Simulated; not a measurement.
## Ti2GaS3: competing structures

All numbers below come from DFT PBE, scalar-relativistic, plane waves, PAW. Settings: cutoff 420 eV, Γ-centred meshes spaced at most about 0.3 Å⁻¹, and about 0.25 Å⁻¹ or finer for metals (2π included), Gaussian smearing. Spin is collinear in cells that carry moments; the others ran without spin or lost their moments.

Formation energies are uncorrected and refer to the elements' standard structures at the same level.

Temperature and zero-point effects are left out. Larger cells and other orderings weren't all tried, so the list isn't exhaustive. Weakly bound directions are ill-defined at this level, which has no dispersion term (P-3m1 at 19.4 Å³/atom), and this can change margins and order among such cells. In P-6m2 at 17.3 Å³/atom, P-3m1 at 17.6 Å³/atom an odd number of electrons in the primitive cell allows no gap without spin; a larger cell or a magnetic state could open one. A magnetic state wasn't ruled out in cells without spin, among them P-6m2 at 17.3 Å³/atom, P-3m1 at 17.6 Å³/atom. The reference form of S is held partly by dispersion forces, which this level lacks. Another magnetic order may lie lower.

Invented guesses were relaxed alike, and ends that match in structure, energy and magnetic state were merged. ΔE counts from the first row. Coordination counts S atoms around Ga and Ti (those within 1.25 times the shortest such distance or 1.15 times the sum of covalent radii; the shortest distance is added where it is long for a bond).

```
#                         reached from  type and space group  atoms  Å³/atom           coordination  ΔE (meV/atom)  gap on mesh (eV)           moments
1  a cell proposed by chemical analogy       P-6m2 (No. 187)      6     17.3  Ti 6, Ga 6 from 3.0 Å              0              0.00              none
2  a cell proposed by chemical analogy       P-6m2 (No. 187)      6     17.2  Ti 6, Ga 6 from 3.0 Å             11              0.00              none
3  a cell proposed by chemical analogy       P-3m1 (No. 164)      6     17.6  Ti 6, Ga 6 from 2.9 Å             58              0.00              none
4  a cell proposed by chemical analogy       P-3m1 (No. 164)     12     19.4  Ti 6, Ga 3 from 3.0 Å             72              0.00              none
5  a cell proposed by chemical analogy    P6_3/mcm (No. 193)     12     17.7  Ti 6, Ga 6 from 2.8 Å            140              0.00  parallel, 0.3 μB
```

The lowest: Space group P-6m2 (No. 187), hexagonal, a = 3.325 Å, c = 10.823 Å. Ti is surrounded by 6 S at 2.43–2.52 Å, 7 Ti at 3.28–3.33 Å and 1 Ga at 3.77 Å; Ga has 6 S at 2.99 Å, 6 Ga at 3.33 Å and 2 Ti at 3.77 Å; around S on a site of symmetry 3m lie 3 Ti at 2.43 Å, 3 Ga at 2.99 Å and 1 S at 3.12 Å; around S on a site of symmetry -6m2 lie 6 Ti at 2.52 Å, 2 S at 3.12 Å and 6 S at 3.33 Å. Its energy over the elements is −1.11 eV/atom. Whether it is stable depends on the other phases of the system, which aren't compared here. An observed structure of this formula, if there is one, may be missing.

Space group P-6m2 (No. 187). a = 3.325 Å, b = 3.325 Å, c = 10.823 Å, α = 90.00°, β = 90.00°, γ = 120.00°
```json
{"atom": "Ti", "site": "2g", "symmetry": "3m.", "x": "0.0000", "y": "0.0000", "z": "0.3486"}
{"atom": "Ga", "site": "1a", "symmetry": "-6m2", "x": "0.0000", "y": "0.0000", "z": "0.0000"}
{"atom": "S", "site": "2h", "symmetry": "3m.", "x": "0.3333", "y": "0.6667", "z": "0.2113"}
{"atom": "S", "site": "1d", "symmetry": "-6m2", "x": "0.3333", "y": "0.6667", "z": "0.5000"}
```

The second: Space group P-6m2 (No. 187), hexagonal, a = 3.350 Å, c = 10.625 Å. Ti is surrounded by 6 S at 2.44–2.51 Å; around Ga lie 6 S at 2.95 Å and 6 Ga at 3.35 Å; S on a site of symmetry -6m2 is surrounded by 6 Ti at 2.51 Å; around S on a site of symmetry 3m lie 3 Ti at 2.44 Å and 3 Ga at 2.95 Å. Counting S atoms around Ga and Ti, the first and the second both have Ti 6, Ga 6 from 3.0 Å. Cells relaxed within their symmetry can be saddle points. Some types were kept out of the candidates beforehand, so the set may lack a known form.
